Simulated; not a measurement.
Level of theory: DFT PBE, scalar-relativistic, plane waves, PAW. All cells share a 420 eV cutoff and Γ-centred k meshes spaced at most about 0.3 Å⁻¹ (about 0.25 or finer for metals, 2π included). No spin polarisation.

Each guess is relaxed in cell and atoms at zero pressure, on a coarse mesh first where it starts far from rest and then on a converged one. The steps can't lower the symmetry of the start, but it can rise. Energies are static (0 K, no zero-point motion).

Two unrelaxed guesses for InGa3P2:

A.

```
CELL_PARAMETERS angstrom
4.25648 0.00000 0.00000
0.00000 4.25648 0.00000
0.00000 0.00000 7.29260
ATOMIC_POSITIONS crystal
In 0.00000 0.00000 0.54489
Ga 0.00000 0.50000 0.96586
Ga 0.50000 0.00000 0.96586
Ga 0.00000 0.00000 0.14097
P 0.50000 0.50000 0.22788
P 0.50000 0.50000 0.91976
```

B.

```
CELL_PARAMETERS angstrom
0.00000 3.96544 5.73012
2.98932 0.00000 5.73012
2.98932 3.96544 0.00000
ATOMIC_POSITIONS crystal
In 0.50000 0.50000 0.50000
Ga 0.00000 0.00000 0.50000
Ga 0.50000 0.50000 0.00000
Ga 0.00000 0.00000 0.00000
P 0.50000 0.00000 0.00000
P 0.00000 0.50000 0.50000
```

Problem. Do they relax into the same structure? If not, which is lower?

Solution. No. B ends lower, by 85 meV/atom. A: P4mm at 22.0 Å³/atom → P4mm at 23.1 Å³/atom; B: Fmmm at 22.6 Å³/atom → Fmmm at 20.9 Å³/atom. Counting P atoms around Ga and In (those within 1.25 times the shortest such distance or 1.15 times the sum of covalent radii, 1.27 where that leaves under three; a plus sign parts nearer from farther groups; the shortest distance is added where it exceeds 1.18 times the sum of covalent radii; a slash parts the counts of unlike sites), the end of A has In 4 from 3.5 Å, Ga 4/4+4 from 3.4 Å and the end of B has In 4 from 3.0 Å, Ga 4/4 from 3.0 Å. The end of A holds P–P pairs (shortest 2.27 Å); in the end of B the shortest P–P distance is 3.60 Å. End of A. Conventional cell: a = 4.800 Å, c = 6.004 Å. In is surrounded by 1 Ga at 2.76 Å, 4 Ga at 3.06 Å, 1 Ga at 3.24 Å and 4 P at 3.46 Å; Ga on a site of symmetry 2mm is surrounded by 4 P at 2.62–2.69 Å, 2 Ga at 2.75 Å, 2 In at 3.06 Å and 4 Ga at 3.39 Å; P on its first site has 1 P at 2.27 Å, 4 Ga at 2.62 Å and 4 Ga at 3.41 Å; 2 more sites not described. End of B. Conventional cell: a = 7.209 Å, b = 7.314 Å, c = 9.534 Å. In has 4 P at 2.99 Å, 4 Ga at 3.00 Å and 4 Ga at 3.60–3.66 Å; around Ga on a site of symmetry 2/m lie 4 P at 2.57 Å, 2 Ga at 3.00 Å and 2 In at 3.00 Å; P is surrounded by 4 Ga at 2.57 Å, 2 Ga at 2.99 Å and 2 In at 2.99 Å; 1 more site not described.

Ends held by symmetry can be saddle points. Even the lowest of the cells shown lies +0.11 eV/atom against the elements. Some types were kept out of the candidates beforehand, so the set may lack a known form.
